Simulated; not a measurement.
# twin(11-21) boundary in hcp Ru with Ti (substitutional): structure and resistance

How much does the twin(11-21) boundary in hcp Ru with Ti (substitutional) reflect electrons?

Calculated with an electronic-structure code; plane-wave DFT, PBE, PAW files; relaxation of a bicrystal slab with its lowest layers held; PAW set soft_1, in the first sound run; inputs show where later runs differ.

### 1. The starting structure

The cell holds 30 atoms: 29 Ru and 1 Ti. Cell: a = 4.687 Å, b = 5.065 Å, c = 30.351 Å, α = 90.0°, β = 90.0°, γ = 62.4°. It derives from Ru. built on the (1 1 1) plane; 2 overlapping atoms removed and the grains opened by 0 Å. Vacuum lies along c.

### 2. Relaxing the bicrystal

The boundary is built by mirroring the lower grain in the boundary plane and removing any atoms that overlap; then the Ti is put in at the boundary. A thin bicrystal slab is relaxed first, with the lowest layers held and the upper grain free to shift and open.

Contents of input.yaml:

```yaml
crystal:
  lattice:
    - [4.6865830751, 0.0, 0.0]
    - [2.3432915376, 4.4905462942, 0.0]
    - [0.0, 0.0, 30.350593883]
  atoms:
    - { symbol: Ru, position: [0.1443624965, 0.7946083403, 0.1647414222] }
    - { symbol: Ru, position: [0.5837211773, 0.2492243119, 0.1859937179] }
    - { symbol: Ru, position: [0.6897465249, 0.7038402836, 0.2072460136] }
    - { symbol: Ru, position: [0.1291052056, 0.1584562552, 0.2284983093] }
    - { symbol: Ru, position: [0.2351305532, 0.6130722268, 0.249750605] }
    - { symbol: Ru, position: [0.674489234, 0.0676881985, 0.2710029007] }
    - { symbol: Ru, position: [0.7805145816, 0.5223041701, 0.2922551964] }
    - { symbol: Ru, position: [0.2198732624, 0.9769201418, 0.3135074921] }
    - { symbol: Ru, position: [0.32589861, 0.4315361134, 0.3347597878] }
    - { symbol: Ru, position: [0.7652572907, 0.8861520851, 0.3560120835] }
    - { symbol: Ru, position: [0.8712826383, 0.3407680567, 0.3772643792] }
    - { symbol: Ru, position: [0.3106413191, 0.7953840284, 0.398516675] }
    - { symbol: Ru, position: [0.4166666667, 0.25, 0.4197689707] }
    - { symbol: Ti, position: [0.8560253475, 0.7046159716, 0.4410212664] }
    - { symbol: Ru, position: [0.3106413191, 0.7953840284, 0.4835258578] }
    - { symbol: Ru, position: [0.8712826383, 0.3407680567, 0.5047781535] }
    - { symbol: Ru, position: [0.7652572907, 0.8861520851, 0.5260304492] }
    - { symbol: Ru, position: [0.32589861, 0.4315361134, 0.5472827449] }
    - { symbol: Ru, position: [0.2198732624, 0.9769201418, 0.5685350406] }
    - { symbol: Ru, position: [0.7805145816, 0.5223041701, 0.5897873363] }
    - { symbol: Ru, position: [0.674489234, 0.0676881985, 0.611039632] }
    - { symbol: Ru, position: [0.2351305532, 0.6130722268, 0.6322919277] }
    - { symbol: Ru, position: [0.1291052056, 0.1584562552, 0.6535442234] }
    - { symbol: Ru, position: [0.6897465249, 0.7038402836, 0.6747965192] }
    - { symbol: Ru, position: [0.5837211773, 0.2492243119, 0.6960488149] }
    - { symbol: Ru, position: [0.1443624965, 0.7946083403, 0.7173011106] }
    - { symbol: Ru, position: [0.0383371489, 0.3399923686, 0.7385534063] }
    - { symbol: Ru, position: [0.5989784681, 0.885376397, 0.759805702] }
    - { symbol: Ru, position: [0.4929531205, 0.4307604253, 0.7810579977] }
    - { symbol: Ru, position: [0.0535944398, 0.9761444537, 0.8023102934] }
kpoints:
  mp_grid: { grid: [6, 6, 1] }
hamiltonian:
  xc: pbe
  pseudopotentials: { kind: paw, paw: { folder: soft_1 } }
scf:
  occupations: { method: fermi_dirac, width: 0.1 }
relax:
  f_tol: 0.03
  max_steps: 80
  constraints: [{ sites: [0, 1, 2, 3, 4, 5] }]
```

Started as:

```bash
> dft run input.yaml --threads 4 --pin off --max-ram 15360MiB --backend cpu --events-out ev --progress --plain --runs-dir out
```

Numbers of over 12 decimals in the logs are rounded to 6 here.

Log:

```text
Engine: dft, aarch64-unknown-linux-gnu
Pseudopotentials: kind: paw
Pseudopotential: Ru, paw, valence charge 16, recommended cutoff 420 eV (normal), soft_1/Ru.paw
Pseudopotential: Ti, paw, valence charge 12, recommended cutoff 420 eV (normal), soft_1/Ti.paw
Functional definition: PBE
  parameter kappa = 0.804
  parameter beta = 0.066725
  exchange = pbe_x(kappa = kappa, mu = beta*pi^2/3)
  correlation = pbe_c(beta = beta)
Crystal: 30 atoms, lattice volume = 638.738 Å³
Basis set: ecut = 420 eV, 12485 PW (Γ), exchange–correlation on 64×72×432 points (8 copies of the dense FFT grid, shifted against one another)
Bands: 286, of which v1, the nominal top of the filled ones, is band 238 counted from 1 (237 counted from 0)
Symmetry: 1 space group operations
Space group: P1 (ITA 1), of the structure as read, at distance tolerance 8.6e-5 Å
k-points: 20 of 36 (time reversal used)
Non-local potential: Ru, projectors of the file, l = 0: 3, l = 1: 2, l = 2: 2, l = 3: 1
Non-local potential: Ti, projectors of the file, l = 0: 3, l = 1: 2, l = 2: 3, l = 3: 1
PAW form: soft (Blöchl's): semilocal exchange-correlation on the pseudo side does not see the compensation charge
PAW one-centre angular grid: Ru, 590 points (default); XC on 64 Gauss nodes
PAW one-centre angular grid: Ti, 590 points (default); XC on 64 Gauss nodes
Initial density: superposition of atomic densities (neutral atoms: chi_scale 0, normalization atom)
Initial wavefunctions: pseudopotential atomic-orbital guess
Functional: x = pbe(κ = 0.804, μ = 0.219515), c = pbe(β = 0.066725)
SCF iter   1: F=—  HF=-172994.786453 eV  |F-HF|=—  |Δ(HF+E_count)|=         —  Δρ=1.09e-1  dr2=4.73e2  ethr=3.10e-3  ⟨swp⟩=7.3  Hψ=22339  notcnv=0  defer=5
preconditioner: auto → LDOS  [metal: Δε(μ)=0.005 eV  Ē_g=4.737 eV  σ=0.100 eV  W_gap=0.01  n_scr=178 (ndim 8)  ℏωp=22.6 eV  f_vac=0.296  D(μ)=27.18/eV (n_scr^D=222)  β→1.0]
SCF iter   2: F=—  HF=-172996.206821 eV  |F-HF|=—  |Δ(HF+E_count)|=    1.42e0  Δρ=1.06e-1  dr2=1.93e2  ethr=3.10e-3  ⟨swp⟩=4.0  Hψ=15826  notcnv=0  defer=6
SCF iter   3: F=—  HF=-172972.699271 eV  |F-HF|=—  |Δ(HF+E_count)|=    2.35e1  Δρ=1.27e-2  dr2=2.08e0  ethr=3.10e-3  ⟨swp⟩=3.0  Hψ=12928  notcnv=0  defer=26
SCF iter   4: F=—  HF=-172972.462245 eV  |F-HF|=—  |Δ(HF+E_count)|=   2.37e-1  Δρ=2.92e-3  dr2=1.39e-1  ethr=4.38e-4  ⟨swp⟩=2.8  Hψ=9652  notcnv=0  defer=18
SCF iter   5: F=—  HF=-172972.461862 eV  |F-HF|=—  |Δ(HF+E_count)|=   3.83e-4  Δρ=1.59e-3  dr2=3.86e-2  ethr=2.93e-5  ⟨swp⟩=2.5  Hψ=9619  notcnv=0  defer=18
SCF iter   6: F=—  HF=-172972.456524 eV  |F-HF|=—  |Δ(HF+E_count)|=   5.34e-3  Δρ=5.09e-4  dr2=3.83e-3  ethr=8.11e-6  ⟨swp⟩=3.2  Hψ=9875  notcnv=0  defer=18
SCF iter   7: F=—  HF=-172972.457975 eV  |F-HF|=—  |Δ(HF+E_count)|=   1.45e-3  Δρ=1.93e-4  dr2=5.28e-4  ethr=8.05e-7  ⟨swp⟩=2.0  Hψ=8140  notcnv=0  defer=18
SCF iter   8: F=—  HF=-172972.457965 eV  |F-HF|=—  |Δ(HF+E_count)|=   9.95e-6  Δρ=6.64e-5  dr2=9.63e-5  ethr=1.11e-7  ⟨swp⟩=2.2  Hψ=9124  notcnv=0  defer=18
SCF iter   9: F=-172972.457961 eV  HF=-172972.457967 eV  |F-HF|=6.68e-6  |Δ(HF+E_count)|=   2.39e-6  Δρ=2.94e-5  dr2=1.38e-5  ethr=4.73e-9  ⟨swp⟩=5.0  Hψ=20101  notcnv=0
SCF 1 converged in 9 iterations: F = -172972.457961 eV  dr2 = 1.38e-5
  greatest PAW one-centre occupation: 1.000 electrons in one spin orbital (limit 2), on the Ru atom at site 11 (counted from 0), in its partial waves of l = 0
relax step   1: F+E_penalty+E_count = -172972.45796080 eV  Δ(F+E_penalty+E_count) = +0.000e0 eV  max|allowed force component| = 1.597e0 eV/Å  Δτ_max = 0.0000 Å  (9 SCF iters, dr2 threshold 2.25e-5 eV, accepted)
Initial density: handed on by an earlier stage of this run
Initial wavefunctions: those handed on with the density
iter 1 solved again at ethr=5.79e-4 eV; its pass at ethr=3.10e-3 eV (dr2=2.76e0 eV) is discarded
SCF iter   1: F=—  HF=-172973.084822 eV  |F-HF|=—  |Δ(HF+E_count)|=         —  Δρ=1.16e-2  dr2=2.87e0  ethr=5.79e-4  ⟨swp⟩=1.0  Hψ=18239  notcnv=0  defer=13
preconditioner: auto → LDOS  [metal: Δε(μ)=0.009 eV  Ē_g=4.343 eV  σ=0.100 eV  W_gap=0.02  n_scr=178 (ndim 8)  ℏωp=22.6 eV  f_vac=0.300  D(μ)=33.47/eV (n_scr^D=326)  β→1.0]
SCF iter   2: F=—  HF=-172972.988395 eV  |F-HF|=—  |Δ(HF+E_count)|=   9.64e-2  Δρ=3.89e-3  dr2=1.54e-1  ethr=5.79e-4  ⟨swp⟩=2.2  Hψ=6583  notcnv=0  defer=13
SCF iter   3: F=—  HF=-172972.975128 eV  |F-HF|=—  |Δ(HF+E_count)|=   1.33e-2  Δρ=2.36e-3  dr2=5.72e-2  ethr=3.23e-5  ⟨swp⟩=3.0  Hψ=13205  notcnv=0  defer=13
SCF iter   4: F=—  HF=-172972.961334 eV  |F-HF|=—  |Δ(HF+E_count)|=   1.38e-2  Δρ=6.23e-4  dr2=2.49e-3  ethr=1.20e-5  ⟨swp⟩=2.0  Hψ=8138  notcnv=0  defer=13
SCF iter   5: F=—  HF=-172972.960867 eV  |F-HF|=—  |Δ(HF+E_count)|=   4.67e-4  Δρ=1.13e-4  dr2=1.30e-4  ethr=5.23e-7  ⟨swp⟩=2.1  Hψ=9285  notcnv=0  defer=13
SCF iter   6: F=-172972.960869 eV  HF=-172972.960878 eV  |F-HF|=8.45e-6  |Δ(HF+E_count)|=   1.09e-5  Δρ=5.02e-5  dr2=2.89e-5  ethr=2.10e-8  ⟨swp⟩=2.9  Hψ=23539  notcnv=0
SCF 2 converged in 6 iterations: F = -172972.960869 eV  dr2 = 2.89e-5
relax step   2: F+E_penalty+E_count = -172972.96086933 eV  Δ(F+E_penalty+E_count) = -5.029e-1 eV  max|allowed force component| = 8.503e-1 eV/Å  Δτ_max = 0.1953 Å  (6 SCF iters, dr2 threshold 1.00e-4 eV, accepted)
SCF iter   1: F=—  HF=-172973.901720 eV  |F-HF|=—  |Δ(HF+E_count)|=         —  Δρ=2.34e-2  dr2=3.49e1  ethr=3.10e-3  ⟨swp⟩=6.0  Hψ=15213  notcnv=0  defer=1
preconditioner: auto → LDOS  [metal: Δε(μ)=0.003 eV  Ē_g=4.385 eV  σ=0.100 eV  W_gap=0.01  n_scr=178 (ndim 8)  ℏωp=22.6 eV  f_vac=0.305  D(μ)=32.19/eV (n_scr^D=294)  β→1.0]
SCF iter   2: F=—  HF=-172973.448690 eV  |F-HF|=—  |Δ(HF+E_count)|=   4.53e-1  Δρ=1.02e-2  dr2=1.08e0  ethr=3.10e-3  ⟨swp⟩=2.0  Hψ=7384  notcnv=0  defer=14
SCF iter   3: F=—  HF=-172973.318532 eV  |F-HF|=—  |Δ(HF+E_count)|=   1.30e-1  Δρ=6.45e-3  dr2=5.71e-1  ethr=2.27e-4  ⟨swp⟩=3.4  Hψ=12766  notcnv=0  defer=14
SCF iter   4: F=—  HF=-172973.226024 eV  |F-HF|=—  |Δ(HF+E_count)|=   9.25e-2  Δρ=8.87e-4  dr2=9.49e-3  ethr=1.20e-4  ⟨swp⟩=2.1  Hψ=9900  notcnv=0  defer=15
SCF iter   5: F=—  HF=-172973.223887 eV  |F-HF|=—  |Δ(HF+E_count)|=   2.14e-3  Δρ=2.42e-4  dr2=8.92e-4  ethr=1.99e-6  ⟨swp⟩=2.9  Hψ=11058  notcnv=0  defer=15
SCF iter   6: F=—  HF=-172973.224093 eV  |F-HF|=—  |Δ(HF+E_count)|=   2.05e-4  Δρ=9.12e-5  dr2=7.28e-5  ethr=1.87e-7  ⟨swp⟩=2.6  Hψ=9429  notcnv=0  defer=15
SCF iter   7: F=-172973.224113 eV  HF=-172973.224127 eV  |F-HF|=1.43e-5  |Δ(HF+E_count)|=   3.45e-5  Δρ=3.41e-5  dr2=2.13e-5  ethr=9.49e-9  ⟨swp⟩=5.0  Hψ=19944  notcnv=0
SCF 3 converged in 7 iterations: F = -172973.224113 eV  dr2 = 2.13e-5
relax step   3: F+E_penalty+E_count = -172973.22411283 eV  Δ(F+E_penalty+E_count) = -2.632e-1 eV  max|allowed force component| = 4.007e-1 eV/Å  Δτ_max = 0.1949 Å  (7 SCF iters, dr2 threshold 4.52e-5 eV, accepted)
[...]
relax step   4: F+E_penalty+E_count = -172973.28680231 eV  Δ(F+E_penalty+E_count) = -6.269e-2 eV  max|allowed force component| = 1.673e-1 eV/Å  Δτ_max = 0.1203 Å  (6 SCF iters, dr2 threshold 3.56e-5 eV, accepted)
[...]
relax step   5: F+E_penalty+E_count = -172973.29382489 eV  Δ(F+E_penalty+E_count) = -7.023e-3 eV  max|allowed force component| = 8.135e-2 eV/Å  Δτ_max = 0.0739 Å  (7 SCF iters, dr2 threshold 4.88e-6 eV, accepted)
[...]
relax step   6: F+E_penalty+E_count = -172973.29775781 eV  Δ(F+E_penalty+E_count) = -3.933e-3 eV  max|allowed force component| = 4.801e-2 eV/Å  Δτ_max = 0.0241 Å  (5 SCF iters, dr2 threshold 1.15e-6 eV, accepted)
SCF iter   1: F=—  HF=-172973.297577 eV  |F-HF|=—  |Δ(HF+E_count)|=         —  Δρ=5.00e-4  dr2=1.57e-3  ethr=3.18e-6  ⟨swp⟩=2.0  Hψ=10043  notcnv=0  defer=16
preconditioner: auto → LDOS  [metal: Δε(μ)=0.001 eV  Ē_g=4.400 eV  σ=0.100 eV  W_gap=0.00  n_scr=178 (ndim 8)  ℏωp=22.6 eV  f_vac=0.307  D(μ)=32.43/eV (n_scr^D=298)  β→1.0]
SCF iter   2: F=—  HF=-172973.297440 eV  |F-HF|=—  |Δ(HF+E_count)|=   1.38e-4  Δρ=2.68e-4  dr2=4.11e-4  ethr=3.30e-7  ⟨swp⟩=2.4  Hψ=11075  notcnv=0  defer=16
SCF iter   3: F=—  HF=-172973.297289 eV  |F-HF|=—  |Δ(HF+E_count)|=   1.50e-4  Δρ=6.16e-5  dr2=3.45e-5  ethr=8.64e-8  ⟨swp⟩=2.9  Hψ=11640  notcnv=0  defer=16
SCF iter   4: F=—  HF=-172973.298248 eV  |F-HF|=—  |Δ(HF+E_count)|=   9.58e-4  Δρ=1.90e-5  dr2=3.60e-6  ethr=7.24e-9  ⟨swp⟩=2.7  Hψ=10053  notcnv=0  defer=16
SCF iter   5: F=-172973.298247 eV  HF=-172973.298247 eV  |F-HF|=1.35e-8  |Δ(HF+E_count)|=   9.68e-7  Δρ=4.37e-6  dr2=8.77e-8  ethr=2.10e-11  ⟨swp⟩=3.9  Hψ=26860  notcnv=0
SCF 7 converged in 5 iterations: F = -172973.298247 eV  dr2 = 8.77e-8
relax step   7: F+E_penalty+E_count = -172973.29824680 eV  Δ(F+E_penalty+E_count) = -4.890e-4 eV  max|allowed force component| = 1.013e-2 eV/Å  Δτ_max = 0.0064 Å  (5 SCF iters, accepted)
SCF converged after 5 iterations
Free energy (F): -172973.298247 eV
Harris-Foulkes:  -172973.298247 eV  (|F-HF|=1.35e-8)
Internal energy: -172972.226859 eV  (E = F + TS)
E sigma→0 (E₀):  -172972.762553 eV
Entropy (-TS):   -1.071388 eV (-35.713 meV/atom)
Fermi energy:    13.183447 eV
--- Per-component energies (eV) ---
  E_band       = -6424.215754
  E_kinetic    = 13603.371422
  E_local      = -612848.664462  (includes V_loc(G=0)·N_el)
  E_nonlocal   = 12050.731056
  E_hartree    = 297804.292858
  E_xc         = -5030.067232
  E_vxc        = -6357.731311  (∫ρ·V_xc dr)
  E_paw        = -102593.412424  (= ΣΔE_a)
  E_vpaw       = -8480.549381  (= ΣTr[D̂ρ^β])
  E_aug_tail   = 0.018374  (compensation charges beyond the density's cutoff)
  E_ewald      = 224041.503548
  E_smearing   = -1.071388  (= −TS)
  E_closure    = 0.000000  (closes the sum)
  Σ components = -172973.298247   (vs F -172973.298247, Δ=0.00e0)
--- Forces (eV/Å), atoms counted from 1 ---
  atom   1  Ru     0.19062201    -0.05684597     1.54035160
  atom   2  Ru    -0.14940823    -0.00812553     0.47718453
  atom   3  Ru     0.11026726     0.24161051    -0.43363712
  atom   4  Ru     0.08498405    -0.22558164    -0.86856658
  atom   5  Ru    -0.33904340    -0.00488866    -0.32179803
  atom   6  Ru     0.09416715     0.05572157    -0.38926239
  atom   7  Ru     0.00641009    -0.00035537     0.00002567
  atom   8  Ru    -0.00068532     0.00093982    -0.00189719
  atom   9  Ru     0.00221891    -0.00062703    -0.00636675
  atom  10  Ru     0.00485290     0.00353406    -0.00171435
  atom  11  Ru    -0.01012947    -0.00222535     0.00592412
  atom  12  Ru     0.00377067     0.00831958    -0.00370559
  atom  13  Ru     0.00287075    -0.00104553     0.00084017
  atom  14  Ti    -0.00295953    -0.00558575     0.00025326
  atom  15  Ru    -0.00356030    -0.00343690    -0.00272347
  atom  16  Ru     0.00274801    -0.00287907     0.00617596
  atom  17  Ru     0.00194674     0.00211107     0.00183368
  atom  18  Ru    -0.00432874    -0.00017701     0.00330500
  atom  19  Ru     0.00107474    -0.00091964     0.00484172
  atom  20  Ru    -0.00303548    -0.00011420     0.00261693
  atom  21  Ru     0.00429298    -0.00091273    -0.00066187
  atom  22  Ru     0.00081142     0.00080961    -0.00069303
  atom  23  Ru    -0.00081630     0.00101613     0.00015698
  atom  24  Ru     0.00072376     0.00210188    -0.00207422
  atom  25  Ru     0.00127806    -0.00062285    -0.00299452
  atom  26  Ru     0.00005930    -0.00060677    -0.00101324
  atom  27  Ru    -0.00083394     0.00076048    -0.00005175
  atom  28  Ru    -0.00024235    -0.00081694    -0.00290103
  atom  29  Ru     0.00312195    -0.00183049     0.00051613
  atom  30  Ru    -0.00116395     0.00069835    -0.00388911
  max |Σ_I F_I| component: 7.55e-5 eV/Å
--- Relaxed structure (7 steps of the walk, 7 accepted, 0 SCFs on fresh bases) ---
  F+E_penalty+E_count = -172973.29824680 eV   max|allowed force component| = 1.013e-2 eV/Å
  atoms:
    - { symbol: Ru, position: [0.144362, 0.7946083403, 0.164741] }
    - { symbol: Ru, position: [0.583721, 0.249224, 0.185994] }
    - { symbol: Ru, position: [0.689747, 0.703840, 0.207246] }
    - { symbol: Ru, position: [0.1291052056, 0.158456, 0.228498] }
    - { symbol: Ru, position: [0.235131, 0.6130722268, 0.249751] }
    - { symbol: Ru, position: [0.674489, 0.0676881985, 0.271003] }
    - { symbol: Ru, position: [0.780858, 0.520416, 0.293508] }
    - { symbol: Ru, position: [0.219831, 0.979454, 0.312773] }
    - { symbol: Ru, position: [0.321317, 0.435529, 0.336106] }
    - { symbol: Ru, position: [0.761071, 0.896084, 0.356581] }
    - { symbol: Ru, position: [0.874659, 0.339037, 0.378324] }
    - { symbol: Ru, position: [0.315161, 0.799641, 0.396601] }
    - { symbol: Ru, position: [0.418154, 0.261087, 0.437264] }
    - { symbol: Ti, position: [0.879076, 0.700085, 0.436757] }
    - { symbol: Ru, position: [0.314775, 0.800676, 0.477019] }
    - { symbol: Ru, position: [0.874543, 0.338585, 0.495140] }
    - { symbol: Ru, position: [0.759920, 0.896715, 0.516846] }
    - { symbol: Ru, position: [0.321057, 0.435170, 0.537153] }
    - { symbol: Ru, position: [0.219139, 0.979911, 0.560738] }
    - { symbol: Ru, position: [0.779095, 0.523455, 0.580377] }
    - { symbol: Ru, position: [0.672305, 0.070507, 0.602835] }
    - { symbol: Ru, position: [0.233182, 0.613444, 0.623251] }
    - { symbol: Ru, position: [0.125629, 0.160270, 0.645583] }
    - { symbol: Ru, position: [0.687344, 0.704312, 0.666551] }
    - { symbol: Ru, position: [0.579506, 0.251829, 0.688167] }
    - { symbol: Ru, position: [0.138476, 0.796992, 0.709055] }
    - { symbol: Ru, position: [0.037839, 0.342000, 0.732243] }
    - { symbol: Ru, position: [0.598528, 0.892286, 0.752924] }
    - { symbol: Ru, position: [0.487429, 0.437378, 0.771557] }
    - { symbol: Ru, position: [0.053561, 0.975923, 0.789861] }
```

Wall time 16 min (4 threads of Arm Neoverse V1, shared host); peak memory 4.7 GiB; 63 min of CPU time.

Step by step:

```tsv
step	energy less that of the first step (eV)	largest force component (eV/Å)
1	0.0000	1.5970
2	-0.5029	0.8503
3	-0.7662	0.4007
4	-0.8288	0.1673
5	-0.8359	0.0813
6	-0.8398	0.0480
7	-0.8403	0.0101
```

The atoms that moved most (Å):

```tsv
atom	dx	dy	dz	length
Ru13	0.033	0.050	0.531	0.534
Ru30	-0.001	-0.001	-0.378	0.378
Ru18	-0.014	0.016	-0.307	0.308
Ru16	0.010	-0.010	-0.293	0.293
Ru29	-0.010	0.030	-0.288	0.290
Ru20	-0.004	0.005	-0.286	0.286
Ru17	0.000	0.047	-0.279	0.283
Ru22	-0.008	0.002	-0.274	0.275
```

Numbers from this step:

```yaml
free_energy: -172973.2982 eV
energy_at_zero_smearing: -172972.7626 eV
fermi_energy: 13.18 eV
```

The largest force component on a free atom ends at 0.010 eV/Å, under the tolerance of 0.03, after 7 steps.

[end of part 1 of 2]

[Logs are printed without paths, hosts, clocks, repeated set-up lines and the standing remarks that a program may print on its own settings, such as how far it seeks lower states.]

[Hosts, paths, dates, database ids (printed as entryN), source tags and the programs' standing remarks are cut or masked in the printed files.]
